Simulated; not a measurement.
## Al2HgSe4, a known structure type with other elements, at an estimated volume

```yaml
crystal:
  lattice:
    - [0.00000, 5.75012, 0.00000]
    - [5.75012, 0.00000, 0.00000]
    - [2.87506, 2.87506, -5.79897]
  atoms:
    - { symbol: Al, position: [0.75000, 0.25000, 0.50000] }
    - { symbol: Se, position: [0.37500, 0.37500, 0.75000] }
    - { symbol: Se, position: [0.62500, 0.12500, 0.25000] }
    - { symbol: Se, position: [0.87500, 0.87500, 0.75000] }
    - { symbol: Se, position: [0.12500, 0.62500, 0.25000] }
    - { symbol: Hg, position: [0.00000, 0.00000, 0.00000] }
    - { symbol: Al, position: [0.50000, 0.50000, 0.00000] }
```

Method: r2SCAN, no spin polarisation; PAW, plane waves to 500 eV, 5×5×5 Γ-centred mesh, fermi-dirac occupations (width 0.1 eV), atoms fixed.

**Question.** Where is the largest force?

**Answer.** The largest is on Se3 (and as large on other atoms): 2.18 eV/Å, components (1.54, -1.07, -1.11). It makes 67° with the line to a nearest neighbour, Al7 at 2.50 Å.

**Question.** What do density and ELF say about some of the short contacts?

**Answer.** Se–Hg at 2.50 Å: least valence density 0.54 e/Å³ and ELF 0.34 there. These are pseudo-fields; inside the PAW spheres they differ from the all-electron ones.

**Question.** How is the charge shared?

**Answer.** Bader charges in e: Al +2.14, Hg +0.41, Se -1.17. In the mean Al gives up most and Se takes most.

**Question.** What is the band gap?

**Answer.** The gap is 1.81 eV, direct at the points sampled. A semilocal functional usually gives too small a gap.

Origin: a known structure type with other elements, at an estimated volume, so it need not be a known compound. Caveats: no spin-orbit coupling, which can shift this gap by tenths of an eV; atoms or cell far from equilibrium.

Timing: the run behind this (7 atoms in its input) took 3.5 min of wall time on one thread (processor not recorded). The program was a development build.
